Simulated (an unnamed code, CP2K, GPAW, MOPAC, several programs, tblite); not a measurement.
## Many methods on one cell: SnI2 (2H-MoS2 type)

SnI2 built on the 2H-MoS2 prototype, relaxed with r2SCAN+rVV10 in the unnamed code, was computed with several methods. Space group P6_3/mmc (No. 194), hexagonal; a = 4.315 Å, c = 14.943 Å in the conventional setting, 40.16 Å³ an atom. Sn has 6 I at 3.21 Å; I has 3 Sn at 3.21 Å. (Calculated; spin-unpolarised; the phase may be known or hypothetical.)

```cif
data_structure
_symmetry_space_group_name_H-M 'P6_3/mmc'
_symmetry_Int_Tables_number 194
_cell_length_a 4.3152
_cell_length_b 4.3152
_cell_length_c 14.9432
_cell_angle_alpha 90.000
_cell_angle_beta 90.000
_cell_angle_gamma 120.000
_cell_volume 240.97
loop_
_atom_site_label
_atom_site_type_symbol
_atom_site_symmetry_multiplicity
_atom_site_Wyckoff_symbol
_atom_site_fract_x
_atom_site_fract_y
_atom_site_fract_z
_atom_site_occupancy
Sn1 Sn 2 c 0.33333 0.66667 0.25000 1
I1 I 4 f 0.66667 0.33333 0.38567 1
```

Gaps and times are for a single point on this cell; volume and bulk modulus come from each method's own relaxation or energy curve at fixed shape, which is too stiff where a cell has free coordinates or axes. Times are rough, from shared hosts (Intel Xeon Platinum 8259CL CPU @ 2.50GHz), and each method has its own mesh and cell size. A double dagger marks a value from a curve with shape and coordinates held. PM6 (MOPAC), PM7 (MOPAC), GFN1-xTB (tblite), GFN2-xTB (tblite) treat a cluster of cells at its zone centre, which samples few k points: where these miss a band edge, the gap comes out too large for that reason alone. Gaps from k meshes are read at a limited set of points (mesh, symmetry points, PBE's band edges), so each method's own least gap may be somewhat smaller. xTB and the PM methods were fitted mostly to molecules, and can miss a solid's gap by electronvolts. Minimal bases can be far off for gaps. Curves at held shape can't give the bulk modulus of a layered or molecular crystal, so none is listed. GLLB-SC's gap includes the derivative discontinuity. d marks a direct gap, i an indirect one (no mark: not told apart).

```json
{"method": "light PBE (260 eV, its own mesh)", "kind": "light plane-wave", "gap (eV)": "1.46 i", "own volume (Å³/atom)": "–", "bulk modulus (GPa)": "–", "atoms computed": "6", "processor time": "4.7 s"}
{"method": "GFN1-xTB (tblite)", "kind": "tight binding", "gap (eV)": "3.02", "own volume (Å³/atom)": "–", "bulk modulus (GPa)": "–", "atoms computed": "54", "processor time": "–"}
{"method": "PM7 (MOPAC)", "kind": "semi-empirical", "gap (eV)": "6.54", "own volume (Å³/atom)": "37.01‡", "bulk modulus (GPa)": "–", "atoms computed": "54", "processor time": "–"}
{"method": "PM6 (MOPAC)", "kind": "semi-empirical", "gap (eV)": "4.96", "own volume (Å³/atom)": "–", "bulk modulus (GPa)": "–", "atoms computed": "54", "processor time": "–"}
{"method": "GFN2-xTB (tblite)", "kind": "tight binding", "gap (eV)": "3.36", "own volume (Å³/atom)": "39.62‡", "bulk modulus (GPa)": "–", "atoms computed": "54", "processor time": "–"}
{"method": "PBE/SZV (CP2K)", "kind": "small basis", "gap (eV)": "1.76 i", "own volume (Å³/atom)": "–", "bulk modulus (GPa)": "–", "atoms computed": "6", "processor time": "–"}
{"method": "PBE", "kind": "semilocal", "gap (eV)": "1.45 i", "own volume (Å³/atom)": "–", "bulk modulus (GPa)": "–", "atoms computed": "6", "processor time": "29 s"}
{"method": "PBE/DZVP (CP2K)", "kind": "small basis", "gap (eV)": "1.42 i", "own volume (Å³/atom)": "42.71‡", "bulk modulus (GPa)": "–", "atoms computed": "6", "processor time": "–"}
{"method": "r2SCAN", "kind": "semilocal", "gap (eV)": "1.56 i", "own volume (Å³/atom)": "–", "bulk modulus (GPa)": "–", "atoms computed": "6", "processor time": "63 s"}
{"method": "GLLB-SC (GPAW)", "kind": "model potential", "gap (eV)": "2.37", "own volume (Å³/atom)": "–", "bulk modulus (GPa)": "–", "atoms computed": "6", "processor time": "–"}
```

Against r2SCAN (1.56 eV) the nearest gap at the points sampled is that of light PBE (260 eV, its own mesh) (-0.10 eV) and the farthest that of PM7 (MOPAC) (+4.98 eV). r2SCAN is only a yardstick of convenience: semilocal gaps usually lie below measured ones, which GLLB-SC and hybrids aim to mend.

No spin-orbit coupling is included; it can move band edges with weight on the heavy atoms by tenths of an eV.
